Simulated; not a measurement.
## PRu, one cell by several methods

```yaml
crystal:
  lattice:
    - [0.00000, 2.60528, 2.60528]
    - [2.60528, 0.00000, 2.60528]
    - [2.60528, 2.60528, 0.00000]
  atoms:
    - { symbol: Ru, position: [0.00000, 0.00000, 0.00000] }
    - { symbol: P, position: [0.25000, 0.25000, 0.25000] }
```

Atoms are numbered in the order listed.

The structure comes from a relaxation in the same program, started in the zincblende type, and has space group F-43m. Whether it is a known phase or the ground state wasn't checked.

Spin polarisation is left out, and whether a magnetic state lies lower isn't shown here.

Methods: DFT, PBE, PAW with the program's default frozen-core files, scalar-relativistic; DFT, PBE, all-electron LAPW, scalar-relativistic.

For PAW: a Γ-centred 13×13×13 k mesh, Fermi–Dirac smearing of 0.05 eV, cutoff 420 eV, no spin polarisation. LAPW targets a basis error of 0.5 meV/atom. The runs share mesh, smearing and spin set-up. Plane-wave (PAW) pressures include the program's estimate of the Pulay term.

Stress and pressure are positive in compression.

Levels count from the Fermi level.

PAW results:

```csv
quantity,PAW
pressure (GPa),0.02
highest filled level at X (eV),-0.121
lowest empty level at X (eV),0.496
highest filled level at Γ (eV),-1.631
lowest empty level at Γ (eV),4.675
highest filled level at W (eV),-0.533
lowest empty level at W (eV),0.501
```

**Question.** What does all-electron LAPW give for the same quantities?

**Answer.** 
```
                      quantity    LAPW
                pressure (GPa)    0.03
highest filled level at X (eV)  -0.122
  lowest empty level at X (eV)   0.497
highest filled level at Γ (eV)  -1.630
  lowest empty level at Γ (eV)   4.672
highest filled level at W (eV)  -0.533
  lowest empty level at W (eV)   0.502
```

Time and hardware: of two timed runs behind this (inputs of 2 atoms), the shorter needed 20 s of wall time and the longer 42 s, on one thread (processor not recorded). The program was a development build.
